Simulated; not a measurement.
Structure optimisation: cobalt, A15

Computed with an electronic-structure code, DFT, r2SCAN, plane waves (500 eV) with PAW, scalar-relativistic. The PAW files were generated under PBE, with cores re-solved for the functional.

k-point mesh 6×6×6, Fermi-Dirac smearing 0.05 eV, starting moments 1.70 ×8 μB. Cell and atoms relax.

Starting structure:

```
CELL_PARAMETERS angstrom
4.45786 0.00000 0.00000
0.00000 4.45786 0.00000
0.00000 0.00000 4.45786
ATOMIC_POSITIONS crystal
Co 0.00000 0.00000 0.00000
Co 0.50000 0.50000 0.50000
Co 0.25000 0.00000 0.50000
Co 0.75000 0.00000 0.50000
Co 0.50000 0.25000 0.00000
Co 0.50000 0.75000 0.00000
Co 0.00000 0.50000 0.25000
Co 0.00000 0.50000 0.75000
```

Q: What cell does the relaxation end in?

A: Pm-3n (spin ignored) with a = 4.438 Å; 10.93 Å³ per atom against 11.07 at the start (-1.3 %).

Q: How much energy does the relaxation gain?

A: 1.3 meV per atom.

Path of the relaxation (the plane waves are chosen anew near the end, which can shift the energy a little):

```
step  E − E(final) (meV/atom)  V (Å³/atom)  P (GPa)  max force (eV/Å)
   0                     1.27       11.074    -2.81             0.000
   1                     0.12       10.988    -1.14             0.000
   2                    -0.14       10.929     0.04             0.000
   3                     0.00       10.929     0.02             0.000
```

Q: Which magnetic state does it end in?

A: ferromagnetic, net 1.86 μB per atom; moments 2.00 ×6, 1.95 ×2 μB.

The r2SCAN relaxation behind this (8 atoms in its input) took 5.1 min on 2 threads (processor not recorded). The program was a development build.
